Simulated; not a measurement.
Method: DFT PBE, scalar-relativistic, plane waves, PAW. All cells share a 420 eV cutoff and Γ-centred k meshes spaced at most about 0.3 Å⁻¹ (about 0.25 or finer for metals, 2π included). No spin polarisation.

Each guess is relaxed in cell and atoms at zero pressure, on a coarse mesh first where it starts far from rest and then on a converged one. The steps can't lower the symmetry of the start, but it can rise. Energies are static (0 K, no zero-point motion).

Two unrelaxed guesses for Be3Cd2S:

A.

Space group R-3m:H (No. 166). a = 5.155 Å, b = 5.155 Å, c = 12.862 Å, α = 90.00°, β = 90.00°, γ = 120.00°
```json
{"atom": "Be", "site": "9e", "symmetry": ".2/m", "x": "0.0000", "y": "0.5000", "z": "0.0000"}
{"atom": "Cd", "site": "6c", "symmetry": "3m", "x": "0.0000", "y": "0.0000", "z": "0.1248"}
{"atom": "S", "site": "3b", "symmetry": "-3m", "x": "0.3333", "y": "0.6667", "z": "0.1667"}
```

B.

Space group P-6m2 (No. 187). a = 3.990 Å, b = 3.990 Å, c = 8.692 Å, α = 90.00°, β = 90.00°, γ = 120.00°
| atom | site | symmetry | x | y | z |
| --- | --- | --- | --- | --- | --- |
| Be | 1f | -6m2 | 0.6667 | 0.3333 | 0.5000 |
| Be | 1a | -6m2 | 0.0000 | 0.0000 | 0.0000 |
| Be | 1b | -6m2 | 0.0000 | 0.0000 | 0.5000 |
| Cd | 2h | 3m. | 0.3333 | 0.6667 | 0.2517 |
| S | 1e | -6m2 | 0.6667 | 0.3333 | 0.0000 |

**Question.** Which guess leads to the lower structure, and by how much?

**Answer.** B ends lower, by 170 meV/atom. A: R-3m at 16.4 Å³/atom → R-3m at 14.5 Å³/atom; B: P-6m2 at 20.0 Å³/atom → P-6m2 at 21.0 Å³/atom. Counting Be or Cd atoms around S (for each partner element, those within 1.25 times its shortest distance or 1.15 times the sum of covalent radii, where it is the nearest in units of that sum or under 1.3; a plus sign parts groups by distance over the sum of covalent radii), the end of A has S 12+2 and the end of B has S 3. End of A. Conventional cell: a = 5.383 Å, c = 10.414 Å. Be is surrounded by 2 S at 2.33 Å, 2 Cd at 2.62 Å, 4 Be at 2.69 Å and 4 Cd at 3.02 Å; Cd is surrounded by 3 Be at 2.62 Å, 1 Cd at 2.73 Å, 6 Be at 3.02 Å, 3 S at 3.13 Å and 3 Cd at 3.19 Å; S is surrounded by 6 Be at 2.33 Å, 6 Cd at 3.13 Å and 2 Cd at 3.84 Å. End of B. Conventional cell: a = 3.608 Å, c = 11.192 Å. Around Be on its first site lie 3 Be at 2.08 Å and 6 Cd at 2.62 Å; Cd is surrounded by 6 Be at 2.62 Å and 1 Cd at 3.16 Å; around S lie 3 Be at 2.08 Å; 2 more sites not described.

Ends held by symmetry can be saddle points. Even the lowest of the cells shown lies +0.19 eV/atom against the elements. Some structure types and database cells were kept out of the candidates from the start, so a known form may be missing.
